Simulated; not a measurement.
LaS, relaxed from a wurtzite start to space group P6_3/mmc (read at 0.02 Å)

Level of theory: DFT, PBE, scalar-relativistic, no spin polarisation; plane waves to 420 eV with PAW datasets, 10×10×6 k-mesh, Gaussian smearing of 0.05 eV. The datasets are the program's generated set soft_2.

```
La S
1.0
     4.94638    0.00000    0.00000
    -2.47319    4.28369    0.00000
     0.00000    0.00000    5.83859
La S
2 2
Direct
  0.66667 0.33333 0.06260
  0.33333 0.66667 0.56260
  0.66667 0.33333 0.56260
  0.33333 0.66667 0.06260
```

This is a trial structure; measured cells of the compound in the Crystallography Open Database are in space group Fm-3m (rock salt).

The geometry was relaxed with PBE and stays fixed; the gap of the first row includes a band path, the others are on their meshes. A negative pressure means that the level wants a smaller cell.

```csv
level,k-mesh,gap (eV),P (GPa),f electrons (Löwdin),rough cost (core-min)
PBE,10×10×6,metal,0.0,0.22,–
PBEsol,10×10×6,metal,-2.4,0.22,0.24
r²SCAN,"10×10×6, 500 eV",metal,0.1,0.20,0.5
```

Task: What do the gap and the pressure become under LDA (10×10×6)?

Result: Gap zero (metallic), pressure -3.7 GPa; cost roughly 13 core-seconds.

Task: Give the gap and the pressure for PBE with spin–orbit coupling (10×10×6).

Result: Gap zero (metallic), pressure 0.0 GPa; cost of the order of 110 core-seconds.

**Why the levels differ.**

To first order a pressure P at this geometry moves the equilibrium volume by ΔV/V ≈ P/B0, with B0 = 59 GPa from PBE's equation of state: PBEsol −2.37/59.0 = −4.0 %, about 29.7 Å³/atom; LDA −3.67/59.0 = −6.2 %, about 29.0 Å³/atom (from 30.93). These are estimates, not relaxations, and those over 6 % overshoot where the cell shrinks, since it stiffens.

The pressures rise from LDA over PBEsol to PBE. The gradient terms favour an uneven density and so weaken the binding; PBEsol's are smaller than PBE's, and LDA has none.

Pressures are a third of the stress tensor's trace; costs are rough, on shared cores (Arm Neoverse V1).
